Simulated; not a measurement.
Level of theory: DFT PBE, scalar-relativistic, plane waves, PAW. Settings: cutoff 420 eV, Γ-centred meshes spaced at most about 0.3 Å⁻¹, and about 0.25 Å⁻¹ or finer for metals (2π included), Gaussian smearing. No spin polarisation.

All energies are static (0 K, no zero-point motion).

Two relaxed structures of Sr2C:

1.

```xyz
3
Lattice="3.4211 0.0000 0.0000 0.0000 3.4211 0.0000 0.0000 0.0000 7.3401" Properties=species:S:1:pos:R:3 pbc="T T T"
Sr    0.0000    0.0000    5.8258
Sr    0.0000    0.0000    1.5142
C     1.7105    1.7105    0.0000
```

2.

```xyz
3
Lattice="2.0802 1.2010 6.5804 -2.0802 1.2010 6.5804 0.0000 -2.4020 6.5804" Properties=species:S:1:pos:R:3 pbc="T T T"
Sr    0.0000    0.0000    5.2683
Sr    0.0000    0.0000   14.4730
C     0.0000    0.0000    0.0000
```

Question: Which form is favoured at zero pressure, and by what margin per atom?

Answer: Cell 2 is lower, by 206 meV/atom. Cell 1 has space group P4/mmm (No. 123), 28.6 Å³/atom and no gap on its mesh; cell 2 has the anti-cadmium chloride type, space group R-3m (No. 166), 32.9 Å³/atom and no gap. Counting C atoms around Sr (those within 1.25 times the shortest such distance or 1.15 times the sum of covalent radii), cell 1 has Sr 4 and cell 2 has Sr 3. The lower one is the more open, so pressure narrows the difference. Even the lower one lies +0.53 eV/atom against the reference forms of the elements (uncorrected), so neither is stable at this level. Both come from invented guesses.

Cells relaxed within their symmetry can be saddle points.
